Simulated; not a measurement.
# Na, beta-Sn type: geometry optimisation

Theory: DFT, r2SCAN, plane waves (500 eV) with PAW, scalar-relativistic. The PAW files were generated under PBE, with cores re-solved for the functional.

k-point mesh 10×10×7, Fermi-Dirac smearing 0.1 eV, no spin polarisation. Cell and atoms relax.

Starting structure:

```yaml
crystal:
  lattice:
    - [-3.3098293414, 3.3098293414, 1.8071668204]
    - [3.3098293414, -3.3098293414, 1.8071668204]
    - [3.3098293414, 3.3098293414, -1.8071668204]
  atoms:
    - { symbol: Na, position: [0.0, 0.0, 0.0] }
    - { symbol: Na, position: [0.75, 0.25, 0.5] }
hamiltonian:
  xc: r2scan
  pseudopotentials:
    kind: paw
    paw:
      Na: "pseudopotentials/Na.paw"
basis:
  ecutwfc: 500
  fft_grid_basis: typed
kpoints:
  mp_grid: { grid: [10, 10, 7], shift: [0, 0, 0] }
magnetization:
  spin_polarized: false
scf:
  occupations: { method: fermi_dirac, width: 0.1 }
relax:
  max_steps: 60
  f_tol: 0.01
  cell: {}
```

Q: What cell does the relaxation end in?

A: C2/c with a = 3.659 Å, b = 12.564 Å, c = 3.756 Å, β = 118.68°; 37.88 Å³ per atom against 39.59 at the start (-4.3 %).

The cell has left the beta-Sn structure type; it ends in C2/c.

Q: How much energy does the relaxation gain?

A: 70.8 meV per atom.

Path of the relaxation (the plane waves are chosen anew near the end, which can shift the energy a little):

```tsv
step	E − E(final) (meV/atom)	V (Å³/atom)	P (GPa)	max force (eV/Å)
0	70.84	39.595	-0.11	0.000
1	70.69	39.466	-0.09	0.000
2	68.41	37.277	0.32	0.001
3	64.89	35.735	0.65	0.002
4	56.19	35.037	0.81	0.005
5	45.28	34.269	0.99	0.010
6	33.94	33.566	1.17	0.021
7	19.13	34.692	0.76	0.050
8	10.67	36.718	0.15	0.069
9	6.35	36.950	0.01	0.001
10	6.21	37.030	0.02	0.000
11	6.20	37.068	0.00	0.000
12	1.65	37.068	0.17	0.000
13	0.17	37.671	0.04	0.000
14	0.06	37.831	0.01	0.000
15	0.06	37.876	0.00	0.000
16	0.00	37.876	0.00	0.000
```

The k-point mesh keeps fewer symmetry operations than the starting structure has, so the cell can leave it.

The r2SCAN relaxation behind this (2 atoms in its input) took 8.8 min of wall time on one thread of Intel Xeon Platinum 8259CL (Skylake/Cascade Lake). Launch command: `dft run input.yaml --threads 1 --pin off --max-ram 3584MiB --backend cpu --events-out ev --progress --plain --runs-dir out`. The host was shared, so the time is rough. The program was a development build.
